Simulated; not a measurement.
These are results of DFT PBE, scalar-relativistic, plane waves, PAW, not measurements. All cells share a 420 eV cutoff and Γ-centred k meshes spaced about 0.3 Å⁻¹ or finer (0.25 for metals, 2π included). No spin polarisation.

Temperature and zero-point effects are left out.

Compare these two cells of Ti₄RuC, each relaxed at this level.

1.

```yaml
crystal:
  lattice:
    - [3.07957, 0.00000, 0.00000]
    - [0.00000, 3.07957, 0.00000]
    - [0.00000, 0.00000, 17.97233]
  atoms:
    - { symbol: Ti, position: [0.00000, 0.50000, 0.65459] }
    - { symbol: Ti, position: [0.50000, 0.00000, 0.17725] }
    - { symbol: Ti, position: [0.50000, 0.00000, 0.94373] }
    - { symbol: Ti, position: [0.00000, 0.50000, 0.82275] }
    - { symbol: Ti, position: [0.00000, 0.50000, 0.05627] }
    - { symbol: Ti, position: [0.50000, 0.00000, 0.34541] }
    - { symbol: Ti, position: [0.50000, 0.00000, 0.55269] }
    - { symbol: Ti, position: [0.00000, 0.50000, 0.44731] }
    - { symbol: Ru, position: [0.50000, 0.00000, 0.74176] }
    - { symbol: Ru, position: [0.00000, 0.50000, 0.25825] }
    - { symbol: C, position: [0.50000, 0.00000, 0.06192] }
    - { symbol: C, position: [0.00000, 0.50000, 0.93808] }
```

2.

```yaml
crystal:
  lattice:
    - [3.02104, 0.00000, 0.00000]
    - [-1.51052, 2.61630, 0.00000]
    - [0.00000, 0.00000, 11.10484]
  atoms:
    - { symbol: Ti, position: [0.33333, 0.66667, 0.60807] }
    - { symbol: Ti, position: [0.66667, 0.33333, 0.39193] }
    - { symbol: Ti, position: [0.33333, 0.66667, 0.17262] }
    - { symbol: Ti, position: [0.66667, 0.33333, 0.82738] }
    - { symbol: Ru, position: [0.00000, 0.00000, 0.00000] }
    - { symbol: C, position: [0.00000, 0.00000, 0.50000] }
```

Task: Which is lower in energy, and by how much?

Result: Cell 1 is lower, by 158 meV/atom. Cell 1 has space group P4/nmm (No. 129), 14.2 Å³/atom and no gap on its mesh; cell 2 has space group P-3m1 (No. 164), 14.6 Å³/atom and no gap. Counting Ru or Ti atoms around C (for each partner element, those within 1.25 times its shortest distance or 1.15 times the sum of covalent radii, where it is the nearest in units of that sum or under 1.3), cell 1 and cell 2 both have C 6. Both come from trial cells of a structure search.

A magnetic state wasn't ruled out in cells without spin, among them P4/nmm. Trial moments fell under 0.15 μB along the way in P4/nmm and P-3m1; another start might hold them. With atoms moved at random, cell 1 came back. Cell 2 had no clear such test and can be a saddle point.

Wall times, where recorded: PBE single point (2 runs, 6 to 12 atoms), 17 to 54 s each on one thread; PBE cell relaxation (2 runs, 6 to 12 atoms), 2.3 to 5.5 min each on one thread; PBE phonon run, 63 min on 3 threads. They ran on AMD EPYC (Zen 3). Launch command of the longest: `dft run input.yaml --threads 3 --pin off --max-ram 7680MiB --backend cpu --events-out ev --progress --plain --runs-dir out`. The times give a sense of scale, and aren't a controlled comparison. The hosts were shared, and the program was a development build.
